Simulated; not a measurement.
Level of theory: DFT PBE, scalar-relativistic, plane waves, PAW, and for the lanthanide a 4f-in-core norm-conserving potential. All cells share a 690 eV cutoff and Γ-centred k meshes spaced at most about 0.3 Å⁻¹ (about 0.25 or finer for metals, 2π included). No spin polarisation.

Each guess is relaxed in cell and atoms at zero pressure, on a coarse mesh first where it starts far from rest and then on a converged one. The steps can't lower the symmetry of the start, but it can rise. Energies are static (0 K, no zero-point motion).

Two unrelaxed guesses for TmH2:

Guess 1.

```yaml
crystal:
  lattice:
    - [0.00000, 2.56072, 2.56072]
    - [2.56072, 0.00000, 2.56072]
    - [2.56072, 2.56072, 0.00000]
  atoms:
    - { symbol: Tm, position: [0.00000, 0.00000, 0.00000] }
    - { symbol: H, position: [0.25000, 0.25000, 0.25000] }
    - { symbol: H, position: [0.75000, 0.75000, 0.75000] }
```

Guess 2.

```yaml
crystal:
  lattice:
    - [4.17773, 0.00000, 0.00000]
    - [-2.08886, 3.61802, 0.00000]
    - [0.00000, 0.00000, 5.20491]
  atoms:
    - { symbol: Tm, position: [0.33333, 0.66667, 0.25000] }
    - { symbol: Tm, position: [0.66667, 0.33333, 0.75000] }
    - { symbol: H, position: [0.33333, 0.66667, 0.75000] }
    - { symbol: H, position: [0.66667, 0.33333, 0.25000] }
    - { symbol: H, position: [0.00000, 0.00000, 0.00000] }
    - { symbol: H, position: [0.00000, 0.00000, 0.50000] }
```

Task: Where do they end, and which end is lower?

Result: Guess 1 ends lower, by 0.31 eV/atom. Guess 1: Fm-3m at 11.2 Å³/atom → Fm-3m (fluorite type) at 10.9 Å³/atom; Guess 2: P6_3/mmc at 13.1 Å³/atom → P6_3/mmc at 10.4 Å³/atom. Counting H atoms around Tm (those within 1.25 times the shortest such distance or 1.15 times the sum of covalent radii, 1.27 where that leaves under three; a plus sign parts nearer from farther groups), the end of guess 1 has Tm 8 and the end of guess 2 has Tm 3+6. End of guess 1. Conventional cell: a = 5.073 Å. Tm is surrounded by 8 H at 2.20 Å; H is surrounded by 4 Tm at 2.20 Å and 6 H at 2.54 Å. End of guess 2. Conventional cell: a = 3.612 Å, c = 5.508 Å. Around Tm lie 3 H at 2.09 Å and 6 H at 2.50 Å; H on a site of symmetry -6m2 has 3 Tm at 2.09 Å and 6 H at 2.50 Å; H on a site of symmetry -3m has 6 H at 2.50 Å, 6 Tm at 2.50 Å and 2 H at 2.75 Å.

Cells without such a test can be saddle points. Shaken at random and relaxed again, the end of guess 1 came back. With hydrogen, zero-point motion can shift such differences by 10 meV/atom or more.

The lanthanide is trivalent by construction, without f bands, f moments or other valences.
